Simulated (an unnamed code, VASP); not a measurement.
# BAsH (armchair BAs ribbon N=4 H edges) in two plane-wave programs, part 2 of 2

Wanted: the spread between two codes on one cell, functional and k mesh. The cell is taken from a series of runs on this material, whose earlier steps may have relaxed, scaled, displaced or heated it; both programs get it as it stands. Other levels of theory on this material are compared in a session of their own.

VASP 6.6.1 and the unnamed code.

So far: The starting structure; the unnamed code: single point, r2SCAN; VASP: single point, r2SCAN; Side by side.

**5. VASP: single point, PBE, spin-orbit coupling**

Level of this step: PBE, spin-orbit coupling; plane waves and PAW (B, As, H) (VASP).

A single point takes one fixed geometry, so differences don't come from the geometry; what else differs is listed under the comparison.

File INCAR:

```
SYSTEM = BAsH
PREC = Accurate
ENCUT = 420
EDIFF = 1E-06
NELM = 200
ISMEAR = -1
SIGMA = 0.05
LREAL = .FALSE.
ALGO = Normal
GGA = PE
LNONCOLLINEAR = .TRUE.
MAGMOM = 0 0 0 0 0 0 0 0 0 0 0 0 0 0 0 0 0 0 0 0 0 0 0 0 0 0 0 0 0 0 0 0 0 0 0 0
NBANDS = 60
GGA_COMPAT = .FALSE.
LASPH = .TRUE.
LSORBIT = .TRUE.
LORBIT = 11
LWAVE = .FALSE.
LCHARG = .FALSE.
ISIF = 2
EFERMI = MIDGAP
KPAR = 2
```

File POSCAR:

```
BAsH
1.0
   14.6900000000      0.0000000000      0.0000000000
    0.0000000000      7.0000000000      0.0000000000
    0.0000000000      0.0000000000      5.8904156532
B As H
4 4 4
Direct
    0.3265265410      0.5000000000      0.0021032560
    0.5566571620      0.5000000000      0.0046796600
    0.4433636400      0.5000000000      0.5046796600
    0.6734942610      0.5000000000      0.5021032560
    0.3324049480      0.5000000000      0.3254416990
    0.5581302405      0.5000000000      0.3379386180
    0.4418905615      0.5000000000      0.8379386180
    0.6676158540      0.5000000000      0.8254416990
    0.7448581550      0.5000000000      0.4053093900
    0.2441565620      0.5000000000      0.4542892810
    0.2551626470      0.5000000000      0.9053093900
    0.7558642400      0.5000000000      0.9542892810
```

File KPOINTS:

```
Automatic mesh
0
Gamma
1 1 9
0 0 0
```

The projector-augmented-wave data sets are B, As and H (PBE family, release 64).

Run with:

```sh
mpirun -np 2 vasp_ncl
```

Numbers of over 12 decimals in the logs are rounded to 6 here.

The log of the run:

```text
[banner, memory and clock lines left out]
running    2 mpi-ranks, on    1 nodes
[...]
LDA part: xc-table for (Slater+PW92), standard interpolation
 POSCAR, INCAR and KPOINTS ok, starting setup
[...]
entering main loop
       N       E                     dE             d eps       ncg     rms          rms(c)
DAV:   1     0.197604780447E+03    0.19760E+03   -0.99082E+03  1080   0.712E+02
DAV:   2    -0.263218516071E+02   -0.22393E+03   -0.21459E+03  1560   0.157E+02
DAV:   3    -0.587556462769E+02   -0.32434E+02   -0.32222E+02  1364   0.649E+01
DAV:   4    -0.597166916050E+02   -0.96105E+00   -0.95797E+00  1408   0.128E+01
[...]
DAV:  22    -0.552706301083E+02   -0.11750E-05   -0.80652E-08   920   0.907E-04    0.260E-04
DAV:  23    -0.552706323779E+02   -0.22696E-05   -0.15746E-07   872   0.109E-03    0.103E-04
DAV:  24    -0.552706331236E+02   -0.74574E-06   -0.71112E-08   880   0.641E-04
   1 F= -.55270633E+02 E0= -.55270633E+02  d E =-.496045E-07  mag=     0.0000    -0.0000     0.0000
```

From OUTCAR (step 5):

```text
  Total        0.6758401      0.9319916      0.6738823      0.0000000      0.0000000      0.0000000
  in kB        1.7876758      2.4652264      1.7824973      0.0000000      0.0000000      0.0000000
  external PRESSURE =       2.0117998 kB  Pullay stress =       0.0000000 kB

 POSITION                                       TOTAL-FORCE (eV/Angst)
 -----------------------------------------------------------------------------------
      4.79667      3.50000      0.01239        -0.059673      0.000000     -0.041106
      8.17729      3.50000      0.02757        -0.005426      0.000000      0.006620
      6.51301      3.50000      2.97277         0.005426      0.000000      0.006620
      9.89363      3.50000      2.95760         0.059673      0.000000     -0.041106
      4.88303      3.50000      1.91699         0.030048      0.000000     -0.013288
      8.19893      3.50000      1.99060         0.004002      0.000000      0.001247
      6.49137      3.50000      4.93581        -0.004002      0.000000      0.001247
      9.80728      3.50000      4.86219        -0.030048      0.000000     -0.013288
     10.94197      3.50000      2.38744         0.010892      0.000000     -0.006785
      3.58666      3.50000      2.67595        -0.085642      0.000000      0.053313
      3.74834      3.50000      5.33265        -0.010892      0.000000     -0.006785
     11.10365      3.50000      5.62116         0.085642      0.000000      0.053313
 -----------------------------------------------------------------------------------
    total drift:                                0.000000     -0.000000     -0.001243

  FREE ENERGIE OF THE ION-ELECTRON SYSTEM (eV)
  ---------------------------------------------------
[...]
------------------------------------------
    1        0.000   0.000   0.000   0.000
    2        0.000   0.000   0.000   0.000
    3        0.000   0.000   0.000   0.000
    4        0.000   0.000   0.000   0.000
    5        0.000   0.000   0.000   0.000
    6        0.000   0.000   0.000   0.000
    7        0.000   0.000   0.000   0.000
    8        0.000   0.000   0.000   0.000
    9        0.000   0.000   0.000   0.000
   10        0.000   0.000   0.000   0.000
   11        0.000   0.000   0.000   0.000
   12        0.000   0.000   0.000   0.000
--------------------------------------------------
tot          0.000   0.000   0.000   0.000

 magnetization (y)
# of ion       s       p       d       tot
------------------------------------------
    1       -0.000   0.000   0.000   0.000
    2       -0.000  -0.000   0.000  -0.000
    3        0.000   0.000   0.000   0.000
    4        0.000  -0.000   0.000  -0.000
    5       -0.000   0.000   0.000   0.000
    6       -0.000  -0.000   0.000  -0.000
    7        0.000   0.000  -0.000   0.000
    8        0.000  -0.000  -0.000  -0.000
    9        0.000  -0.000   0.000   0.000
   10        0.000   0.000   0.000   0.000
   11       -0.000   0.000   0.000  -0.000
   12       -0.000  -0.000   0.000  -0.000
--------------------------------------------------
tot         -0.000   0.000  -0.000  -0.000

 magnetization (z)
# of ion       s       p       d       tot
------------------------------------------
    1        0.000   0.000   0.000   0.000
    2        0.000   0.000   0.000   0.000
    3        0.000   0.000   0.000   0.000
    4        0.000   0.000   0.000   0.000
    5        0.000   0.000   0.000   0.000
    6        0.000   0.000   0.000   0.000
    7        0.000   0.000   0.000   0.000
    8        0.000   0.000   0.000   0.000
    9        0.000   0.000   0.000   0.000
   10        0.000   0.000   0.000   0.000
   11        0.000   0.000   0.000   0.000
   12        0.000   0.000   0.000   0.000
--------------------------------------------------
tot          0.000   0.000   0.000   0.000

[... 3 further parts left out ...]
[key lines of the parts left out:]
E-fermi :  -2.1780
```

**6. The unnamed code: single point, PBE, spin-orbit coupling**

The same cell, functional, mesh and smearing now go to the unnamed code, which takes its cutoff from its data sets.

The cell is taken from a series of runs on this material, whose earlier steps may have relaxed, scaled, displaced or heated it; both programs get it as it stands.

File input.yaml:

```yaml
crystal:
  lattice:
    - [14.69, 0.0, 0.0]
    - [0.0, 7.0, 0.0]
    - [0.0, 0.0, 5.8904156532]
  atoms:
    - { symbol: B, position: [0.326526541, 0.5, 0.002103256] }
    - { symbol: B, position: [0.556657162, 0.5, 0.00467966] }
    - { symbol: As, position: [0.332404948, 0.5, 0.325441699] }
    - { symbol: As, position: [0.558130241, 0.5, 0.337938618] }
    - { symbol: H, position: [0.744858155, 0.5, 0.40530939] }
    - { symbol: H, position: [0.244156562, 0.5, 0.454289281] }
    - { symbol: B, position: [0.44336364, 0.5, 0.50467966] }
    - { symbol: B, position: [0.673494261, 0.5, 0.502103256] }
    - { symbol: As, position: [0.441890562, 0.5, 0.837938618] }
    - { symbol: As, position: [0.667615854, 0.5, 0.825441699] }
    - { symbol: H, position: [0.255162647, 0.5, 0.90530939] }
    - { symbol: H, position: [0.75586424, 0.5, 0.954289281] }
kpoints:
  mp_grid: { grid: [1, 1, 9] }
  band_path: { path: ["Γ", Z], npoints: 50 }
scf:
  occupations: { method: fermi_dirac, width: 0.05 }
hamiltonian:
  xc: pbe
  pseudopotentials: { kind: paw_fr }
magnetization:
  noncollinear: true
  spin_orbit: true
```

Run with:

```sh
dft run input.yaml --threads 8 --pin off --max-ram 16384MiB --backend cpu --events-out ev --progress --plain --runs-dir out
```

The log of the run:

```text
[...]
non-collinear run that drives no moment, with spin-orbit: no starting moment large enough to seed its density (crystal.atoms[].spin), no starting occupations that ask for one, no magnetisation constraint and no magnetic field, so the semilocal B_xc is pinned to zero
Crystal: 12 atoms, lattice volume = 605.711 Å³
Basis set: ecut = 420 eV, 11829 PW (Γ)
[...]
k-point 0: bands = [... 72 lower, -2.2038, -2.2038, -2.0812, -2.0812, -0.4579, -0.4579, -0.3378, -0.3378, ... 20 higher]
  k-point 1: bands = [... 72 lower, -2.4501, -2.4501, -2.1552, -2.1552, -0.2929, -0.2929, -0.1703, -0.1703, ... 20 higher]
  k-point 2: bands = [... 72 lower, -2.9358, -2.9358, -2.3541, -2.3541, -0.1610, -0.1610, 0.4316, 0.4316, ... 20 higher]
  k-point 4: bands = [... 72 lower, -3.1928, -3.1928, -2.9200, -2.9200, 0.3357, 0.3357, 0.6721, 0.6721, ... 20 higher]
[key lines of the parts left out:]
SCF converged after 10 iterations
Magnetization: |M| = 0.0000 μB,  M = (+0.0000, +0.0000, +0.0000) μB
Free energy (F): -20108.505424 eV
Fermi energy:    -1.262626 eV
```

Elapsed: 61 s, on 8 threads of Intel Xeon Platinum 8488C (Sapphire Rapids), shared host; peak memory 6.8 GiB.

**7. Comparison**

What differs besides the data sets and the points named for the pairs above, as far as they apply: spin-orbit coupling enters by fully relativistic files in the unnamed code and inside the spheres in VASP; the data sets hold 76 valence electrons in the unnamed code (on its fully relativistic PAW (standard-fr) files) and 36 in VASP. Total energies have different zeros and are not compared.

The two programs side by side:

| quantity | unnamed code | VASP | difference |
| --- | --- | --- | --- |
| gap on the k mesh (eV) | 1.623 | 1.619 | +0.005 |

A gap on the mesh is an upper bound, since the band edges may lie between its points.

**8. Outcome**

```json
{
 "difference in gap on the k mesh (single point, r2SCAN)": "-0.0019 eV",
 "difference in gap on the k mesh (single point, PBE, spin-orbit coupling)": "0.0048 eV"
}
```

**Reading.** The difference in gap on the k mesh is 0.0048 eV (single point, PBE, spin-orbit coupling), within the 0.08 eV picked in this series as the mark of a large difference. The data sets hold unlike numbers of valence electrons (76 in the unnamed code and 36 in VASP), so part of the differences may come from the potentials. 4 further pairs of this series are not shown here. Such differences can come from data sets, numerical settings and the points named under the comparisons, not from the functional's error against experiment.

[Lines on the potential files, build, host, timing and source positions are cut from VASP's logs without a mark.]

[Logs are printed without paths, hosts, clocks, repeated set-up lines and the standing remarks that a program may print on its own settings, such as how far it seeks lower states.]

[Hosts, paths, dates, database ids (printed as entryN), source tags and the programs' standing remarks are cut or masked in the printed files.]

[VASP runs that did not converge can be left out without a line of their own.]
